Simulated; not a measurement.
Level of theory: DFT PBE, scalar-relativistic, plane waves, PAW. Each cell gets a short relaxation within its symmetry: 420 eV, a coarse mesh through Γ, smearing of 0.2 eV, at most 16 steps to 0.08 eV/Å and 0.8 GPa. Magnetic atoms start with parallel moments. Energies are free energies per atom, good to about 0.1 eV/atom between metallic cells, end volumes are rough, and groups of ends are read at 0.1 Å.

Two trial cells of KCu₄I, not yet relaxed:

A.

```xyz
6
Lattice="0.0000 4.2579 4.2579 4.2579 0.0000 4.2579 4.2579 4.2579 0.0000" Properties=species:S:1:pos:R:3 pbc="T T T"
K     0.0000    0.0000    0.0000
Cu    2.8234    2.8234    2.8234
Cu    1.4345    1.4345    2.8234
Cu    1.4345    2.8234    1.4345
Cu    2.8234    1.4345    1.4345
I     6.3868    6.3868    6.3868
```

B.

```xyz
6
Lattice="4.0740 0.0000 0.0000 -2.0370 3.5282 0.0000 0.0000 0.0000 10.0316" Properties=species:S:1:pos:R:3 pbc="T T T"
K     0.0000    2.3521    5.0158
Cu    0.0000    2.3521    2.4749
Cu    0.0000    2.3521    7.5567
Cu    2.0370    1.1761    2.8294
Cu    2.0370    1.1761    7.2022
I     0.0000    2.3521    0.0000
```

Question: Compare their energies before and after the relaxation.

Answer: As given, B is lower by 0.72 eV/atom. Relaxed, A is lower by 0.28 eV/atom, so the order turns round. A goes from F-43m at 25.7 Å³/atom to F-43m at 18.8 Å³/atom and gains 1.14 eV/atom. B goes from P-6m2 at 24.0 Å³/atom to P-6m2 at 27.2 Å³/atom and gains 0.14 eV/atom. The closest pair in A goes from Cu–Cu at 1.96 Å to Cu–Cu at 2.69 Å. The closest pair in B goes from Cu–Cu at 2.38 Å to Cu–Cu at 2.41 Å. At the end: counting Cu or K atoms around I (for each partner element, those within 1.25 times its shortest distance or 1.15 times the sum of covalent radii, where it is the nearest in units of that sum or under 1.3; a plus sign parts groups by distance over the sum of covalent radii), A has I 4+12 and B has I 2. The lowest end among all the guesses of this search lies 0.27 eV/atom under the better of the two.

These runs have no spin–orbit coupling, which can matter for I. No Hubbard U is applied to the 3d shell of Cu. The starting moments died out in these cells; another start or a finer mesh might hold them.

Run times: of two of the runs behind this (PBE cell relaxation; inputs of 6 atoms), the shorter took 96 s of wall time and the longer 3.8 min, on one thread of Arm Neoverse V1. Launch command: `dft run input.yaml --threads 1 --pin off --max-ram 2560MiB --backend cpu --events-out ev --progress --plain --runs-dir out`. The hosts were shared, so the times are rough. The program was a development build.
